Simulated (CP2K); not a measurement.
Here is a CP2K 2026.2 calculation.

mnsi_scf.inp

```
&GLOBAL
  PROJECT mnsi_scf
  RUN_TYPE ENERGY_FORCE
  PRINT_LEVEL LOW
&END GLOBAL
&FORCE_EVAL
  METHOD QS
  STRESS_TENSOR ANALYTICAL
  &DFT
    BASIS_SET_FILE_NAME BASIS_MOLOPT
    BASIS_SET_FILE_NAME BASIS_MOLOPT_UZH
    POTENTIAL_FILE_NAME GTH_POTENTIALS
    UKS T
    MULTIPLICITY 1
    &MGRID
      CUTOFF 500
      REL_CUTOFF 60
      NGRIDS 4
    &END MGRID
    &QS
      METHOD GPW
      EPS_DEFAULT 1.0E-9
    &END QS
    &KPOINTS
      SCHEME MONKHORST-PACK 4 7 7
      GAMMA_CENTERED T
      SYMMETRY T
      SYMMETRY_BACKEND SPGLIB
    &END KPOINTS
    &SCF
      SCF_GUESS ATOMIC
      EPS_SCF 1.0E-6
      MAX_SCF 150
      ADDED_MOS 20 20
      CHOLESKY OFF
      EPS_EIGVAL 1.0E-7
      &DIAGONALIZATION ON
        ALGORITHM STANDARD
      &END DIAGONALIZATION
      &MIXING ON
        METHOD PULAY_MIXING
        ALPHA 0.4
        BETA 1.5
        NBUFFER 6
      &END MIXING
      &SMEAR ON
        METHOD FERMI_DIRAC
        ELECTRONIC_TEMPERATURE [K] 580.226
      &END SMEAR
    &END SCF
    &XC
      &XC_FUNCTIONAL
        &LDA_X
        &END LDA_X
        &LDA_C_PW
        &END LDA_C_PW
      &END XC_FUNCTIONAL
    &END XC
    &PRINT
      &KPOINTS ON
      &END KPOINTS
      &MULLIKEN ON
      &END MULLIKEN
      &MO ON
        ENERGIES T
        OCCUPATION_NUMBERS T
        &EACH
          QS_SCF 0
        &END EACH
        ADD_LAST NUMERIC
      &END MO
      &LOWDIN ON
      &END LOWDIN
      &HIRSHFELD ON
        SHAPE_FUNCTION DENSITY
      &END HIRSHFELD
      &E_DENSITY_CUBE ON
        STRIDE 2
      &END E_DENSITY_CUBE
      &V_HARTREE_CUBE ON
        STRIDE 2
      &END V_HARTREE_CUBE
      &ELF_CUBE ON
        STRIDE 2
      &END ELF_CUBE
    &END PRINT
  &END DFT
  &SUBSYS
    &CELL
      A 6.1443614400 0.0000000000 0.0000000000
      B 0.0000000000 3.0721807200 0.0000000000
      C 0.0000000000 0.0000000000 3.0721807200
      PERIODIC XYZ
    &END CELL
    &COORD
      Mn  0.0000000000 0.0000000000 0.0000000000
      Mn  3.0721807200 0.0000000000 0.0000000000
      Si  1.5360903600 1.5360903600 1.5360903600
      Si  4.6082710800 1.5360903600 1.5360903600
    &END COORD
    &KIND Mn
      BASIS_SET DZVP-MOLOPT-SR-GTH-q15
      POTENTIAL GTH-PADE-q15
    &END KIND
    &KIND Si
      BASIS_SET DZVP-MOLOPT-PBE-GTH-q4
      POTENTIAL GTH-PADE-q4
    &END KIND
    &PRINT
      &ATOMIC_COORDINATES ON
      &END ATOMIC_COORDINATES
      &CELL ON
      &END CELL
    &END PRINT
  &END SUBSYS
  &PRINT
    &FORCES ON
    &END FORCES
    &STRESS_TENSOR ON
    &END STRESS_TENSOR
  &END PRINT
&END FORCE_EVAL
```

Potentials or basis: GTH_POTENTIALS Mn GTH-PADE-q15, Si GTH-PADE-q4; DZVP-MOLOPT-SR-GTH, DZVP-MOLOPT-PBE-GTH basis.

Command:

```console
$ OMP_NUM_THREADS=1 cp2k.psmp -i mnsi_scf.inp -o mnsi_scf.out
```

Question: What does it give for the absolute moment?

Answer: 0.00 μB per cell.

Question: Predict the pressure.

Answer: -42.7 GPa.

Question: What does it give for the Hirshfeld charges?

Answer: Mn -0.10; Si +0.10 e.

Stress tensor (GPa, compression positive):
```
-42.84   0.00   0.00
  0.00 -42.57   0.00
  0.00   0.00 -42.57
```

Caveat: the pressure on the cell as given is tens of GPa; the basis of atomic orbitals isn't converged, which shifts pressures, moduli and gaps.

The LDA single point behind this (4 atoms in its input) took 61 s on one thread of Arm Neoverse V2. The host was shared with other jobs.
